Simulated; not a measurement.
# Relaxation of CdIn2Se4

Wanted: the geometry at rest of CdIn2Se4 (a structure type of another compound, with these elements put in), relaxing the atoms in a fixed cell, and its electronic structure there.

Program: an electronic-structure code. Level of theory: DFT, PBE, no spin polarisation, plane waves, PAW. These are calculated values, not measurements.

**1. Geometry**

The structure is tetragonal, space group I-4 (No. 82). Conventional cell: a = 5.821 Å, b = 5.821 Å, c = 11.916 Å, α = 90.00°, β = 90.00°, γ = 90.00°. Se (site symmetry 1) is surrounded by 2 In at 2.60 to 2.63 Å and 1 Cd at 2.63 Å. Cd (site symmetry -4) is surrounded by 4 Se at 2.63 Å. In (site symmetry -4) is surrounded by 4 Se at 2.60 Å. In (site symmetry -4) is surrounded by 4 Se at 2.63 Å.

Coordinates:

```xyz
7
Lattice="0.0000 5.8205 0.0000 5.8205 0.0000 0.0000 2.9103 2.9103 -5.9579" Properties=species:S:1:pos:R:3 pbc="T T T"
Se    4.4818    4.2490   -4.3254
Se    1.3387    4.2490   -1.6325
Se    7.1593    7.3921   -4.3254
Se    4.4818    1.5715   -1.6325
Cd    0.0000    0.0000    0.0000
In    2.9103    5.8205   -2.9789
In    2.9103    2.9103    0.0000
```

The first density is read from a saved solution for the starting cell.

**2. The relaxation**

Contents of input.yaml:

```yaml
crystal:
  lattice:
    - [0.0, 5.820529, 0.0]
    - [5.820529, 0.0, 0.0]
    - [2.910264, 2.910264, -5.957863]
  atoms:
    - { symbol: Se, position: [0.367, 0.407, 0.726] }
    - { symbol: Se, position: [0.593, 0.093, 0.274] }
    - { symbol: Se, position: [0.907, 0.867, 0.726] }
    - { symbol: Se, position: [0.133, 0.633, 0.274] }
    - { symbol: Cd, position: [0.0, 0.0, 0.0] }
    - { symbol: In, position: [0.75, 0.25, 0.5] }
    - { symbol: In, position: [0.5, 0.5, 0.0] }
  symmetry: { tolerance: 0.0003 }
kpoints:
  mp_grid: { grid: [4, 4, 4], shift: [0, 0, 0] }
magnetization:
  spin_polarized: false
scf:
  occupations: { method: gaussian, width: 0.0266 }
  lower_state_search: "off"
hamiltonian:
  pseudopotentials: { kind: paw }
  xc: pbe
basis:
  ecutwfc: 420
  fft_grid_basis: typed
relax:
  max_steps: 60
output:
  forces: true
  stress: true
  eigenvalues: true
  bader: true
  populations: true
  elf: true
  write_potential: true
  volumetric_format: npy
  dos:
    e_range: [-12, 8]
    de: 0.05
    projected: { site_lists: { Cd: [Cd], In: [In], Se: [Se] } }
checkpoint:
  read: saved_state
```

Launch:

```sh
dft run input.yaml --threads 2 --pin off --max-ram 3584MiB --backend cpu --events-out ev --progress --plain --runs-dir out
```

Log, cut to the lines that bear on the results:

```text
Warning: output.stress: scf.convergence.dr2_threshold = 1e-7 eV (the SCF's general default) is looser than the 7e-10 eV advised for a printed stress (1e-10 eV for each atom of the cell: 7). What an SCF threshold leaves in a stress goes as its square root, and in the free energy as the [...]
Warning: checkpoint.read: basis.xc_grid differs: saved 1, current 2 (points along each axis for each point of the dense box; where the key is left out runs that use forces, runs that use the stress, dielectric runs by a finite field, finite-displacement phonons, runs of [...]
Warning: RAYON_NUM_THREADS=2 ignored (pool sized by the plan → 2); use --threads N
[...]
Pseudopotentials: kind: paw
Pseudopotential: Se, paw, valence charge 16, recommended cutoff 420 eV (normal), Se.paw
Pseudopotential: Cd, paw, valence charge 20, recommended cutoff 420 eV (normal), Cd.paw
Pseudopotential: In, paw, valence charge 13, recommended cutoff 420 eV (normal), In.paw
Functional definition: PBE
[...]
Crystal: 7 atoms, lattice volume = 201.844 Å³
Basis set: ecut = 420 eV, 3931 PW (Γ), exchange–correlation on 80×80×100 points (8 copies of the dense FFT grid, shifted against one another)
Bands: 66, of which v1, the nominal top of the filled ones, is band 55 counted from 1 (54 counted from 0)
Symmetry: 4 space group operations
Space group: I-4 (ITA 82), of the structure as read, at distance tolerance 1.8e-3 Å
k-points: 14 of 64 (time reversal used)
[...]
SCF iter   1: F=—  HF=-41330.454267 eV  |F-HF|=—  |Δ(HF+E_count)|=         —  Δρ=4.12e-4  dr2=2.57e-4  ethr=3.75e-7  ⟨swp⟩=3.0  Hψ=5486  notcnv=0
[...]
relax step   1: F+E_penalty+E_count = -41330.45517332 eV  Δ(F+E_penalty+E_count) = +0.000e0 eV  max|allowed force component| = 3.355e-1 eV/Å  Δτ_max = 0.0000 Å  (6 SCF iters, accepted)
[...]
relax step   2: F+E_penalty+E_count = -41330.47162588 eV  Δ(F+E_penalty+E_count) = -1.645e-2 eV  max|allowed force component| = 2.363e-1 eV/Å  Δτ_max = 0.0925 Å  (6 SCF iters, dr2 threshold 7.04e-6 eV, accepted)
[...]
SCF iter   4: F=—  HF=-41330.489095 eV  |F-HF|=—  |Δ(HF+E_count)|=   4.96e-5  Δρ=8.20e-5  dr2=1.66e-5  ethr=9.59e-8  ⟨swp⟩=2.0  Hψ=1567  notcnv=0  defer=71
```

**3. More of the same log**

Output, continued, cut to the lines that bear on the results:

```text
SCF iter   5: F=-41330.489092 eV  HF=-41330.489091 eV  |F-HF|=6.22e-7  |Δ(HF+E_count)|=   3.58e-6  Δρ=2.16e-5  dr2=1.38e-6  ethr=3.17e-9  ⟨swp⟩=15.3  Hψ=8094  notcnv=0
[...]
relax step   3: F+E_penalty+E_count = -41330.48909203 eV  Δ(F+E_penalty+E_count) = -1.747e-2 eV  max|allowed force component| = 1.403e-2 eV/Å  Δτ_max = 0.0413 Å  (5 SCF iters, dr2 threshold 3.49e-6 eV, accepted)
[...]
relax step   4: F+E_penalty+E_count = -41330.48916907 eV  Δ(F+E_penalty+E_count) = -7.705e-5 eV  max|allowed force component| = 3.548e-4 eV/Å  Δτ_max = 0.0027 Å  (4 SCF iters, accepted)
SCF converged after 4 iterations
Free energy (F): -41330.489169 eV
[...]
E sigma→0 (E₀):  -41330.489169 eV
Fermi energy:    7.118081 eV
[...]
--- Forces (eV/Å), atoms counted from 1 ---
  atom   1  Se     0.00035479     0.00018659    -0.00033785
  atom   2  Se     0.00018659    -0.00035479     0.00033785
[...]
    - { symbol: Se, position: [0.14098142648402417, 0.6339300292047435, 0.27578509228778947] }
    - { symbol: Cd, position: [-1.5730746854971276e-19, 1.7532128529892076e-19, -2.5996909074784105e-20] }
    - { symbol: In, position: [0.7500000000000002, 0.25000000000000006, 0.49999999999999994] }
    - { symbol: In, position: [0.5, 0.5, -2.5993323568866342e-20] }
--- Löwdin populations: 7 sites ---
  site symbol       q [e]
     0     Se     16.4046
     1     Se     16.4046
     2     Se     16.4046
     3     Se     16.4046
     4     Cd     18.7754
     5     In     12.6227
     6     In     12.6353
  spilling = 0.003164 (of n_electrons = 110.000000)
--- Bader charges: 7 sites ---
  site symbol  charge [e]  shift [e]
     0     Se     -0.6748     0.0019
     1     Se     -0.6748     0.0019
     2     Se     -0.6748     0.0019
     3     Se     -0.6748     0.0019
     4     Cd      0.6810     0.0024
     5     In      1.0112     0.0025
     6     In      1.0070     0.0027
  estimated error of the sums over rays = 4.7e-4 e
```

Run time: 2 min. Hardware: 2 threads of Arm Neoverse N1, shared host; peak memory 0.63 GiB.

Relaxation path:

```csv
step,energy from step 1 (eV/cell),largest force component (eV/Å)
1,0.0000,0.3355
2,-0.0165,0.2363
3,-0.0339,0.0140
4,-0.0340,0.0004
```

Step 1 is the start.

The largest move, 0.05 Å, is shared by several atoms, Se1 among them.

**4. States by energy**

Counts of states in windows (eV from the Fermi level; tetrahedra), total and projected:

| from | to | total | Cd d | In s | In p | Se p |
| --- | --- | --- | --- | --- | --- | --- |
| -9.0 | -8.0 | 3.70 | 3.48 | 0.04 | 0.02 | 0.13 |
| -8.0 | -7.0 | 6.30 | 6.10 | 0.00 | 0.02 | 0.11 |
| -7.0 | -6.0 | 0.00 | 0.00 | 0.00 | 0.00 | 0.00 |
| -6.0 | -5.0 | 3.50 | 0.06 | 1.41 | 0.11 | 1.67 |
| -5.0 | -4.0 | 1.89 | 0.02 | 0.20 | 0.15 | 1.06 |
| -4.0 | -3.0 | 2.83 | 0.02 | 0.04 | 0.50 | 1.99 |
| -3.0 | -2.0 | 6.78 | 0.06 | 0.07 | 0.97 | 5.38 |
| -2.0 | -1.0 | 6.68 | 0.08 | 0.05 | 0.45 | 5.81 |
| -1.0 | 0.0 | 2.33 | 0.03 | 0.01 | 0.07 | 2.12 |
| 0.0 | 1.0 | 0.01 | 0.00 | 0.00 | 0.00 | 0.00 |
| 1.0 | 2.0 | 1.40 | 0.00 | 0.49 | 0.10 | 0.61 |
| 2.0 | 3.0 | 3.23 | 0.00 | 0.94 | 0.51 | 1.23 |
| 3.0 | 4.0 | 4.04 | 0.00 | 0.14 | 1.54 | 0.96 |

On the mesh the valence top lies at -0.44 eV and the conduction bottom at 0.44 eV on this scale.

**5. How the electrons are shared**

By element, from the tables in the log (a charge is positive for electrons lost): Löwdin charges also hold the electrons that the projection spills.

```
element  atoms  Bader charge (e)  Bader volume (Å³)  Löwdin charge (e)
     Se      4             -0.67               33.7              -0.41
     Cd      1             +0.68               22.8              +1.23
     In      2             +1.01       22.1 to 22.3     +0.36 to +0.38
```

The Löwdin projection spills 0.3 % of the electrons and depends on the orbitals chosen; where it disagrees with Bader's partition, neither is an observable.

**6. Maps of the fields**

Maps in the plane spanned by a and b at height 0.724 along c (axes of the input's cell), one cell: a runs left to right (18 points from zero), b bottom to top (18 points), 90° apart. These are the smooth PAW fields, not the true ones near the nuclei.

Valence density. Ten steps from '0' (0.01 e/Å³) to '9' (32.00 e/Å³), finer at the low end (step k begins (100^(k/10) - 1)/99 of the way up):
```
321000000000012465
521000000000013699
521000000000013699
321000000000012466
210000000000011232
100000000000001111
000001111100000000
000012222110000000
000123664210000000
000125996310000000
000125996310000000
000123664210000000
000012222110000000
000001111100000000
000000000000000000
000000000000000000
100000000000001111
210000000000011222
```

ELF. Ten even steps from '0' (0.01) to '9' (0.84):
```
998410000013688867
899610000013688512
899610000003688513
998400000002589877
996100221101368999
961015775311147899
510169998731113577
001699999863101122
004899878975200000
016998326886200000
016997215886310000
014899768886310000
002689989874210000
001367888753221100
111124665432222222
421111222222234565
753100001122357888
986200000012478989
```

Atoms within 0.2 Å of the plane, in fractions of a and b: Se at (0.37, 0.42), Se at (0.91, 0.86).

**7. Outcome**

| quantity | value |
| --- | --- |
| moves | 3 |
| energy gained | 4.9 meV/atom |
| largest move | 0.05 Å (Se) |
| space group (0.01 Å), before / after | I-4 / I-4 |
| pressure left in the fixed cell | 1.4 GPa |
| gap (mesh) | 0.89 eV, direct |
| Bader charges | Se -0.67, Cd +0.68, In +1.01 e |

**Reading.** In the fixed cell the largest move of an atom is 0.05 Å; the energy fell by 4.9 meV per atom. With 4 symmetry operations imposed, the end may be a saddle point towards distortions that break them. There is a gap of 0.89 eV, direct at the points sampled; within 0.7 eV of the edges the states project mainly on Se p (91 %) below and Se p (40 %) and In s (32 %) above. A semilocal functional usually gives too small a gap. In loses most charge (+1.01 e on average) and Se gains most (-0.67 e).

Limits of this run: the SCF threshold is loose for a stress.
